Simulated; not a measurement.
All cells: G0W0@PBE, full frequency by contour deformation, hard PAW set made for 700 eV, band sums completed; response cutoff 200 eV, empty bands to 110 eV before completion, primitive cells on a 4×4×4 mesh, no spin-orbit coupling. Band edges are those of the mesh. The build that completes the sums treats q → 0 its own way. The mesh is coarse, the sums aren't at the basis limit and many cells are compressed or hypothetical, so the values aren't those of the ambient crystals.

(1) Which cell has the G0W0 correction to the gap between the Kohn-Sham band edges equal to 1.48 eV?
A.
```cif
data_structure
_symmetry_space_group_name_H-M 'P 1'
_symmetry_Int_Tables_number 1
_cell_length_a 3.4937
_cell_length_b 3.4937
_cell_length_c 3.4937
_cell_angle_alpha 60.000
_cell_angle_beta 60.000
_cell_angle_gamma 60.000
_cell_volume 30.15
loop_
_atom_site_label
_atom_site_type_symbol
_atom_site_fract_x
_atom_site_fract_y
_atom_site_fract_z
_atom_site_occupancy
Zr1 Zr 0.00000 0.00000 0.00000 1
O1 O 0.25000 0.25000 0.25000 1
O2 O 0.75000 0.75000 0.75000 1
```
B.
```cif
data_structure
_symmetry_space_group_name_H-M 'P 1'
_symmetry_Int_Tables_number 1
_cell_length_a 3.3517
_cell_length_b 3.3517
_cell_length_c 3.3517
_cell_angle_alpha 60.000
_cell_angle_beta 60.000
_cell_angle_gamma 60.000
_cell_volume 26.62
loop_
_atom_site_label
_atom_site_type_symbol
_atom_site_fract_x
_atom_site_fract_y
_atom_site_fract_z
_atom_site_occupancy
B1 B 0.00000 0.00000 0.00000 1
As1 As 0.25000 0.25000 0.25000 1
```
C.
```
O Rb
1.0
     0.00000    3.03300    3.03300
     3.03300    0.00000    3.03300
     3.03300    3.03300    0.00000
O Rb
1 2
Direct
  0.00000 0.00000 0.00000
  0.25000 0.25000 0.25000
  0.75000 0.75000 0.75000
```
D.
```
CELL_PARAMETERS angstrom
0.00000 2.03133 2.03133
2.03133 0.00000 2.03133
2.03133 2.03133 0.00000
ATOMIC_POSITIONS crystal
Mg 0.00000 0.00000 0.00000
O 0.50000 0.50000 0.50000
```
E.
```
Ca S
1.0
     0.00000    2.74543    2.74543
     2.74543    0.00000    2.74543
     2.74543    2.74543    0.00000
Ca S
1 1
Direct
  0.00000 0.00000 0.00000
  0.50000 0.50000 0.50000
```

Answers

(1) C. The others: MgO 3.11 eV, BAs 0.67 eV, ZrO2 1.85 eV, CaS 1.76 eV.

This ran on a trial build of the method. Model cells at fixed atoms, which needn't be the relaxed known crystals. The mesh overscreens BAs strongly, which shrinks the G0W0 correction.
